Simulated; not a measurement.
Theory: DFT PBE+D3(BJ), scalar-relativistic, plane waves, PAW. All cells share a 420 eV cutoff and Γ-centred k meshes spaced at most about 0.3 Å⁻¹ (about 0.25 or finer for metals, 2π included). No spin polarisation in the final relaxations.

Temperature and zero-point effects are left out. All come from trial cells, and lower structures may exist.

Question: Order these relaxed structures of SnO2 by energy, lowest first, with the energy over the lowest of them.
A.

```cif
data_structure
_symmetry_space_group_name_H-M 'P4/mmm'
_symmetry_Int_Tables_number 123
_cell_length_a 3.1498
_cell_length_b 3.1498
_cell_length_c 3.8387
_cell_angle_alpha 90.000
_cell_angle_beta 90.000
_cell_angle_gamma 90.000
_cell_volume 38.08
loop_
_atom_site_label
_atom_site_type_symbol
_atom_site_symmetry_multiplicity
_atom_site_Wyckoff_symbol
_atom_site_fract_x
_atom_site_fract_y
_atom_site_fract_z
_atom_site_occupancy
Sn1 Sn 1 a 0.00000 0.00000 0.00000 1
O1 O 1 b 0.00000 0.00000 0.50000 1
O2 O 1 c 0.50000 0.50000 0.00000 1
```

B.

```cif
data_structure
_symmetry_space_group_name_H-M 'Pmc2_1'
_symmetry_Int_Tables_number 26
_cell_length_a 3.5372
_cell_length_b 3.3499
_cell_length_c 6.5436
_cell_angle_alpha 90.000
_cell_angle_beta 90.000
_cell_angle_gamma 90.000
_cell_volume 77.54
loop_
_atom_site_label
_atom_site_type_symbol
_atom_site_symmetry_multiplicity
_atom_site_Wyckoff_symbol
_atom_site_fract_x
_atom_site_fract_y
_atom_site_fract_z
_atom_site_occupancy
Sn1 Sn 2 b 0.50000 0.15013 0.44898 1
O1 O 2 a 0.00000 0.05773 0.03938 1
O2 O 2 b 0.50000 0.37874 0.76163 1
```

C.

```cif
data_structure
_symmetry_space_group_name_H-M 'P4/mmm'
_symmetry_Int_Tables_number 123
_cell_length_a 3.9365
_cell_length_b 3.9365
_cell_length_c 4.2736
_cell_angle_alpha 90.000
_cell_angle_beta 90.000
_cell_angle_gamma 90.000
_cell_volume 66.22
loop_
_atom_site_label
_atom_site_type_symbol
_atom_site_symmetry_multiplicity
_atom_site_Wyckoff_symbol
_atom_site_fract_x
_atom_site_fract_y
_atom_site_fract_z
_atom_site_occupancy
Sn1 Sn 1 a 0.00000 0.00000 0.00000 1
O1 O 2 f 0.00000 0.50000 0.00000 1
```

Answer: B (0 meV/atom), A (152 meV/atom), C (611 meV/atom). Forms: B Pmc2_1; A P4/mmm; C P4/mmm. Counting O atoms around Sn (those within 1.25 times the shortest such distance or 1.15 times the sum of covalent radii; a plus sign parts nearer from farther groups): B has Sn 5; A has Sn 2+4; C has Sn 4.

Cells relaxed within their symmetry can be saddle points. The Pmc2_1 cell of SnO2 came from shaking the P4/mmm one. The part of the Crystallography Open Database at hand lists SnO2 in space group No. 136, which no cell shown has. Some candidate types were left out of the draw beforehand, so a known form may be missing.

Cost: 3 of the runs behind this (PBE+D3(BJ) cell relaxation; inputs of 3 to 6 atoms) needed 35 s to 2.5 min of wall time each, on one thread of Arm Neoverse V1. Launch command: `dft run input.yaml --threads 1 --pin off --max-ram 2560MiB --backend cpu --events-out ev --progress --plain --runs-dir out`. The hosts were shared, and the program was a development build.
